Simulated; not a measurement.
Level of theory: DFT PBE, scalar-relativistic, plane waves, PAW. All cells share a 420 eV cutoff and Γ-centred k meshes spaced at most about 0.3 Å⁻¹ (about 0.25 or finer for metals, 2π included). Cells run with spin keep no moment; the others have no spin polarisation.

Temperature and zero-point effects are left out.

Two forms of Ti5Si2S were relaxed alike.

A.

Space group I4/mcm (No. 140). a = 9.728 Å, b = 9.728 Å, c = 5.104 Å, α = 90.00°, β = 90.00°, γ = 90.00°
| atom | site | symmetry | x | y | z |
| --- | --- | --- | --- | --- | --- |
| Ti | 16k | m.. | 0.2881 | 0.4245 | 0.0000 |
| Ti | 4b | -42m | 0.0000 | 0.5000 | 0.2500 |
| Si | 8h | m.2m | 0.1628 | 0.6628 | 0.0000 |
| S | 4a | 422 | 0.0000 | 0.0000 | 0.7500 |

B.

Space group P4/mmm (No. 123). a = 3.311 Å, b = 3.311 Å, c = 10.998 Å, α = 90.00°, β = 90.00°, γ = 90.00°
| atom | site | symmetry | x | y | z |
| --- | --- | --- | --- | --- | --- |
| Ti | 1b | 4/mmm | 0.0000 | 0.0000 | 0.5000 |
| Ti | 2h | 4mm | 0.5000 | 0.5000 | 0.8786 |
| Ti | 2g | 4mm | 0.0000 | 0.0000 | 0.7389 |
| Si | 2h | 4mm | 0.5000 | 0.5000 | 0.6295 |
| S | 1a | 4/mmm | 0.0000 | 0.0000 | 0.0000 |

Question: Which form is favoured at zero pressure, and by what margin per atom?

Answer: A is lower, by 179 meV/atom. A has space group I4/mcm (No. 140), 15.1 Å³/atom and no gap on its mesh; B has space group P4/mmm (No. 123), 15.1 Å³/atom and no gap. Counting S or Si atoms around Ti (for each partner element, those within 1.25 times its shortest distance or 1.15 times the sum of covalent radii, where it is the nearest in units of that sum or under 1.3; a slash parts the counts of unlike sites), A has Ti 4/6 and B has Ti 5/8. In A, around Ti on a site of symmetry m lie 2 S at 2.53 Å, 2 Si at 2.59–2.62 Å, 9 Ti at 2.92–3.17 Å and 2 Si at 2.95 Å; Si is surrounded by 6 Ti at 2.58–2.62 Å and 4 Ti at 2.95 Å; around S lie 8 Ti at 2.53 Å and 2 S at 2.55 Å; 1 more site not described. In B, Ti on a site of symmetry 4/mmm has 2 Ti at 2.63 Å, 8 Si at 2.74 Å and 4 Ti at 3.31 Å; Si is surrounded by 9 Ti at 2.63–2.74 Å, 1 Si at 2.85 Å and 4 Si at 3.31 Å; around S lie 8 Ti at 2.70 Å, 2 Ti at 2.87 Å and 4 S at 3.31 Å; 2 more sites not described. Both come from invented guesses. The lowest form computed isn't among them: it has space group I4/mcm (No. 140), 15.0 Å³/atom and lies 74 meV/atom below the best shown.

Cells relaxed within their symmetry can be saddle points. Some types were kept out of the candidates beforehand, so the set may lack a known form.
